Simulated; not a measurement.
## CsI: relaxed-ion elastic tensor

Theory: DFT PBE, scalar-relativistic, plane waves, PAW. Settings: 420 eV plane-wave cutoff, Γ-centred 6×6×6 mesh, fixed occupations. No spin polarisation.

Equilibrium structure at this level:
```yaml
crystal:
  lattice:
    - [5.34149, 0.00000, 0.00000]
    - [-2.67074, 4.62586, 0.00000]
    - [0.00000, 0.00000, 4.87078]
  atoms:
    - { symbol: Cs, position: [0.66667, 0.33333, 0.50000] }
    - { symbol: I, position: [0.33333, 0.66667, 0.00000] }
```

The cell was found from a structure generator's guess, not taken from experiment. Spin–orbit coupling is left out, which matters for heavy elements.

(1) Give the relaxed-ion elastic constants (GPa, Voigt order xx yy zz yz xz xy, on the Cartesian axes of the cell above).

(2) Is the crystal stable against homogeneous strain?

(3) And the moduli of a polycrystal (Hill averages)?

Answers

(1)
C11 = 10.8, C12 = 6.5, C13 = 5.0, C22 = 10.8, C23 = 5.0, C33 = 18.5, C44 = 4.5, C55 = 4.5, C66 = 2.2 GPa; the others vanish.

(2) Yes: the least eigenvalue of the tensor is 2.2 GPa.

(3) B = 8 GPa, G = 4 GPa, E = 9 GPa, ν = 0.31.

The PBE elastic-constant run behind this (2 atoms in its input) took 1.8 min on one thread of Intel Xeon 6975P-C (Granite Rapids), with a peak memory of 0.52 GiB. The host was shared with other jobs. The program was a development build.
